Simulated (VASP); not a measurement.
# W (I4_1/amd) in VASP: a series of runs, part 3 of 3

VASP 6.6.1. Earlier steps stand in the parts before.

### 6 Single point, r2SCAN

This run uses another cell than the first one: it holds 4 atoms, not 2.

POSCAR

```
W
1.0
    2.1465855422     -3.6380644142      0.0000000000
    2.1465855422      3.6380644142      0.0000000000
    0.0000000000      0.0000000000      4.2988817339
W
4
Direct
    0.1525000000      0.8475000000      0.0785000000
    0.6525000000      0.3475000000      0.4215000000
    0.8475000000      0.1525000000      0.9215000000
    0.3475000000      0.6525000000      0.5785000000
```

INCAR.step1

```
SYSTEM = W
ALGO     = Normal         ! electronic algorithm
EDIFF    = 1E-4           ! SCF threshold, eV
ENCUT    = 520            ! plane-wave cutoff, eV
GGA      = PE             ! functional
ISMEAR   = 0              ! smearing method
LASPH    = .True.         ! aspherical terms in the spheres
LCHARG   = .False.        ! write CHGCAR
LREAL    = .False.        ! projectors in reciprocal space
LWAVE    = .True.         ! write WAVECAR
NBANDS   = 36             ! bands
NELM     = 100            ! most SCF steps
PREC     = Accurate       ! precision mode
SIGMA    = 0.1            ! smearing width, eV
```

INCAR.step2

```
SYSTEM = W
ALGO     = Normal         ! electronic algorithm
EDIFF    = 1E-6           ! SCF threshold, eV
ENCUT    = 520            ! plane-wave cutoff, eV
ISIF     = 2              ! what is computed and relaxed
ISMEAR   = 0              ! smearing method
ISTART   = 1            
LASPH    = .True.         ! aspherical terms in the spheres
LCHARG   = .True.         ! write CHGCAR
LELF     = .True.         ! ELF
LMIXTAU  = .True.       
LREAL    = .False.        ! projectors in reciprocal space
LVHAR    = .True.       
LWAVE    = .False.        ! write WAVECAR
METAGGA  = R2SCAN         ! meta-GGA
NBANDS   = 36             ! bands
NELM     = 100            ! most SCF steps
PREC     = Accurate       ! precision mode
SIGMA    = 0.1            ! smearing width, eV
```

KPOINTS

```
k-points
0
Gamma
  6 6 4
  0 0 0
```

Potentials or basis: VASP PAW PBE potentials, release 64 (W_sv).

Run with:

```
> cat potpaw_PBE.64/W_sv/POTCAR > POTCAR
> cp INCAR.step1 INCAR
> mpirun -np 1 vasp_std > vasp.out
> cp INCAR.step2 INCAR
> mpirun -np 1 vasp_std > vasp.out
```

OUTCAR:

```text
SYSTEM = W
   EDIFF = 1E-6
   ENCUT = 520
   ISIF = 2
   ISMEAR = 0
   ISTART = 1
   LASPH = .True.
   LREAL = .False.
   METAGGA = R2SCAN
   NELM = 100
   PREC = Accurate

 ion  position               nearest neighbor table
   1  0.153  0.847  0.078-   3 2.32   4 2.58   4 2.58   2 2.60   2 2.60   3 2.66   3 2.66
   2  0.653  0.347  0.422-   4 2.32   3 2.58   3 2.58   1 2.60   1 2.60   4 2.66   4 2.66
   3  0.847  0.153  0.922-   1 2.32   2 2.58   2 2.58   4 2.60   4 2.60   1 2.66   1 2.66
   4  0.347  0.653  0.578-   2 2.32   1 2.58   1 2.58   3 2.60   3 2.60   2 2.66   2 2.66

  LATTYP: Found a base centered orthorhombic cell.
 ALAT       =     4.2931710844
 B/A-ratio  =     1.6948145521
 C/A-ratio  =     1.0013301705

  Lattice vectors:

 A1 = (   2.1465855422,  -3.6380644142,   0.0000000000)
 A2 = (   2.1465855422,   3.6380644142,   0.0000000000)
 A3 = (   0.0000000000,   0.0000000000,   4.2988817339)

Analysis of symmetry for initial positions (statically):
=====================================================================
 Subroutine PRICEL returns:
 Original cell was already a primitive cell.

 Routine SETGRP: Setting up the symmetry group for a
 base centered orthorhombic supercell.

 Subroutine GETGRP returns: Found  8 space group operations
 (whereof  4 operations were pure point group operations)
 out of a pool of  8 trial point group operations.

The static configuration has the point symmetry C_2h.
 The point group associated with its full space group is D_2h.

Analysis of symmetry for dynamics (positions and initial velocities):
=====================================================================
 Subroutine PRICEL returns:
 Original cell was already a primitive cell.

 Routine SETGRP: Setting up the symmetry group for a
 base centered orthorhombic supercell.

 Subroutine GETGRP returns: Found  8 space group operations
 (whereof  4 operations were pure point group operations)
 out of a pool of  8 trial point group operations.

The dynamic configuration has the point symmetry C_2h.
 The point group associated with its full space group is D_2h.

 Subroutine INISYM returns: Found  8 space group operations
 (whereof  4 operations are pure point group operations),
 and found     1 'primitive' translations

----------------------------------------------------------------------------------------

                                     Primitive cell

  volume of cell :      67.1435

  direct lattice vectors                    reciprocal lattice vectors
     2.146585542 -3.638064414  0.000000000     0.232928057 -0.137435719  0.000000000
     2.146585542  3.638064414  0.000000000     0.232928057  0.137435719  0.000000000
     0.000000000  0.000000000  4.298881734     0.000000000  0.000000000  0.232618635

  length of vectors
     4.224138039  4.224138039  4.298881734     0.270451579  0.270451579  0.232618635

  position of ions in fractional coordinates (direct lattice)
     0.152500000  0.847500000  0.078500000
     0.652500000  0.347500000  0.421500000
     0.847500000  0.152500000  0.921500000
     0.347500000  0.652500000  0.578500000

  ion indices of the primitive-cell ions
   primitive index   ion index
[... 27 lines left out ...]
 ===========================================

 Found     39 irreducible k-points:

 Following reciprocal coordinates:
            Coordinates               Weight
  0.000000  0.000000  0.000000      1.000000
  0.166667 -0.000000  0.000000      4.000000
  0.333333 -0.000000  0.000000      4.000000
  0.500000 -0.000000  0.000000      2.000000
  0.166667  0.166667  0.000000      2.000000
  0.333333  0.166667  0.000000      4.000000
[... 16 lines left out ...]
  0.333333  0.333333  0.250000      4.000000
  0.500000  0.333333  0.250000      8.000000
 [... further k-points ...]
   k-points           NKPTS =     39   k-points in BZ     NKDIM =     39   number of bands    NBANDS=     36
   number of dos      NEDOS =    301   number of ions     NIONS =      4
   total plane-waves  NPLWV =  32768
   dimension x,y,z NGX =    32 NGY =   32 NGZ =   32
   dimension x,y,z NGXF=    64 NGYF=   64 NGZF=   64
   ions per type =               4
   NGX,Y,Z   is equivalent  to a cutoff of  12.59, 12.59, 12.38 a.u.
   NGXF,Y,Z  is equivalent  to a cutoff of  25.19, 25.19, 24.75 a.u.
 SYSTEM =  W
   PREC   = accura    normal or accurate (medium, high low for compatibility)
   ISTART =      1    job   : 0-new  1-cont  2-samecut
   ICHARG =      0    charge: 1-file 2-atom 10-const
   ISPIN  =      1    spin polarized calculation?
   LNONCOLLINEAR =      F non collinear calculations
   LSORBIT =      F    spin-orbit coupling
   LASPH  =      T    aspherical Exc in radial PAW
   ENCUT  =  520.0 eV  38.22 Ry    6.18 a.u.   7.85  7.85  7.99*2*pi/ulx,y,z
   NELM   =    100;   NELMIN=  2; NELMDL=  0     # of ELM steps
   EDIFF  = 0.1E-05   stopping-criterion for ELM
   LREAL  =      F    real-space projection
   EDIFFG = 0.1E-04   stopping-criterion for IOM
   NSW    =      0    number of steps for IOM
   IBRION =     -1    ionic relax: 0-MD 1-quasi-New 2-CG
   NFREE  =      0    steps in history (QN), initial steepest desc. (CG)
   ISIF   =      2    stress and relaxation
   ISYM   =      2    0-nonsym 1-usesym 2-fastsym
   POTIM  = 0.5000    time-step for ionic-motion
   TEBEG  =    0.0;   TEEND  =   0.0 temperature during run
   PSTRESS=    0.0 pullay stress
   NELECT =      56.0000    total number of electrons
   NUPDOWN=      -1.0000    fix difference up-down
   EMIN   =  10.00;   EMAX   =-10.00  energy-range for DOS
   EFERMI =   0.00;   METHOD = LEGACY
   ISMEAR =     0;   SIGMA  =   0.10  broadening in eV -4-tet -1-fermi 0-gaus
   EFERMI_NEDOS =   21; number of points for ismear=-14 and -15
   IALGO  =     38    algorithm
   IMIX   =      4    mixing-type and parameters
     AMIX     =   0.40;   BMIX     =  1.00
     AMIX_MAG =   1.60;   BMIX_MAG =  1.00
  volume/ion in A,a.u.               =      16.79       113.28
  Fermi-wavevector in a.u.,A,eV,Ry     =   1.541001  2.912069 32.309523  2.374683
  Thomas-Fermi vector in A             =   2.647008
   LORBIT       =      0    0 simple, 1 ext, 2 COOP (PROOUT), +10 PAW based schemes
   METAGGA = R2SCAN    functional components
   LHFCALC =     F    Hartree Fock is set to
   AEXX    =    0.0000 exact exchange contribution
   IVDW    =     0    specifies the selected vdW correction
   LEPSILON=     F    determine dielectric tensor
   LRPA    =     F    only Hartree local field effects (RPA)
 non-spin polarized calculation
 Gauss-broadening in eV      SIGMA  =   0.10
  energy-cutoff  :      520.00
  volume of cell :       67.14
 maximum number of plane-waves:      1820
   NGX = 15   NGY = 15   NGZ = 15

 number of electron      55.9999999 magnetization

 Free energy of the ion-electron system (eV)
  ---------------------------------------------------
  ext. energy  EPLUGINS =         0.00000000
  ---------------------------------------------------
  free energy    TOTEN  =      -198.37882031 eV

  energy without entropy =     -198.36837606  energy(sigma->0) =     -198.37359819

 E-fermi :  10.0614     XC(G=0): -14.1799

 val. band max:       10.0578611989   @ k =   0.5000   0.5000   0.2500
 cond. band min:      10.0617969566   @ k =   0.1667   0.1667   0.2500
 fundamental gap:      0.0039357578
 Fermi energy:        10.0614186357

 k-point     1 :       0.0000    0.0000    0.0000
  band No.  band energies     occupation
      1     -65.4223      2.00000
      2     -65.1565      2.00000
      3     -64.9752      2.00000
      4     -64.9599      2.00000
      5     -30.2178      2.00000
      6     -29.7300      2.00000
[... 925 lines left out ...]
     35      14.3969      0.00000
     36      14.8695      0.00000

 [... further k-points ...]

------------------------ aborting loop because EDIFF is reached ----------------------------------------

  FORCE on cell =-STRESS in cart. coord.  units (eV):
  Direction    XX          YY          ZZ          XY          YZ          ZX
  --------------------------------------------------------------------------------------
  -------------------------------------------------------------------------------------
  Total       13.0295691     25.5839080     11.6885463      0.0000000      0.0000000      0.0000000
  in kB      310.9113367    610.4827405    278.9118756      0.0000000      0.0000000      0.0000000
  external PRESSURE =     400.1019843 kB  Pullay stress =       0.0000000 kB

 VOLUME and BASIS-vectors are now :
 -----------------------------------------------------------------------------
  energy-cutoff  :      520.00
  volume of cell :       67.14
      direct lattice vectors                 reciprocal lattice vectors
     2.146585542 -3.638064414  0.000000000     0.232928057 -0.137435719  0.000000000
     2.146585542  3.638064414  0.000000000     0.232928057  0.137435719  0.000000000
     0.000000000  0.000000000  4.298881734     0.000000000  0.000000000  0.232618635

 POSITION                                       TOTAL-FORCE (eV/Angst)
 -----------------------------------------------------------------------------------
      2.14659      2.52845      0.33746         0.000000     -2.632131     -0.441889
      2.14659     -1.10961      1.81198         0.000000     -2.632131      0.441889
      2.14659     -2.52845      3.96142         0.000000      2.632131      0.441889
      2.14659      1.10961      2.48690         0.000000      2.632131     -0.441889
 -----------------------------------------------------------------------------------
    total drift:                               -0.000000     -0.000000     -0.000000

  FREE ENERGIE OF THE ION-ELECTRON SYSTEM (eV)
  ---------------------------------------------------
  free  energy   TOTEN  =      -198.3788203104 eV

  energy  without entropy=     -198.3683760626  energy(sigma->0) =     -198.37359819
```

Run time: 77 s. Hardware: 1 thread of Intel Xeon 6975P-C (Granite Rapids), shared host; peak memory 0.22 GiB.

Results:

```yaml
Free_energy: -198.3788 eV
Pressure: 40.0 GPa
Largest_force: 2.669 eV/Å
Band_gap_on_the_k_mesh: none (metal or under the smearing width)
```

Forces on the atoms (eV/Å):
```
W    0.000 -2.632 -0.442
W    0.000 -2.632  0.442
W    0.000  2.632  0.442
W    0.000  2.632 -0.442
```

Levels at points of the mesh, in eV from the Fermi level:
```tsv
k point	band 26	band 27	band 28	band 29	band 30	band 31
(0.00, 0.00, 0.00)	-1.63	-0.13	0.21	0.42	0.56	0.97
(0.50, 0.00, 0.00)	-2.68	-0.50	-0.50	0.69	0.69	2.49
(0.50, 0.50, 0.00)	-0.85	-0.60	0.60	0.60	1.77	2.24
(0.00, 0.00, 0.50)	-1.37	0.10	0.10	0.19	0.19	0.99
(0.50, 0.00, 0.50)	-1.57	-1.32	-1.32	1.51	1.51	2.33
(0.50, 0.50, 0.50)	-1.93	-1.72	-1.72	0.85	0.85	1.76
```

Caveat: the k mesh is coarse (spacing up to 0.37 Å⁻¹), so the values aren't converged; the pressure on the cell as given is tens of GPa; the PAW data sets were made with another functional, which shifts forces and pressure a little. The run has no spin-orbit coupling, so splittings on W are missing.

### 7 Overview

| task | cell | k mesh | cutoff (eV) | mesh quality | gap on the mesh (eV) | pressure (GPa) | largest force (eV/Å) |
| --- | --- | --- | --- | --- | --- | --- | --- |
| single point | I4_1/amd, 17.35 Å³/atom | 8 × 8 × 8 | 520 | not flagged | none | 1.3 | - |
| relaxation of cell and atoms | relaxed | 8 × 8 × 8 | 600 | not flagged | none | 0.0 | - |
| single point | I4_1/amd, 16.35 Å³/atom | 8 × 8 × 8 | 520 | not flagged | none | 17.9 | - |
| single point | Cmce, 19.19 Å³/atom | 6 × 6 × 4 | 520 | coarse | none | 0.9 | 0.05 |
| single point | Cmce, 16.79 Å³/atom | 6 × 6 × 4 | 520 | coarse | none | 40.0 | 2.67 |

Alike in all rows: level r2SCAN; potentials or basis VASP PAW PBE potentials, release 64 (W_sv); no spin polarisation; smearing gaussian 0.1 eV.

Caveats: some runs use coarse meshes; the PAW data sets were made with another functional, which shifts forces and pressure a little (some runs); so large a pressure means that the cell lies far from this level's equilibrium, or that cutoff or potentials fall short (some runs); the potentials were made for another functional, which shifts forces and pressure (some runs); the pressure on the cell as given is tens of GPa (some runs).

Absolute energies hang on the potentials; compare differences alone.
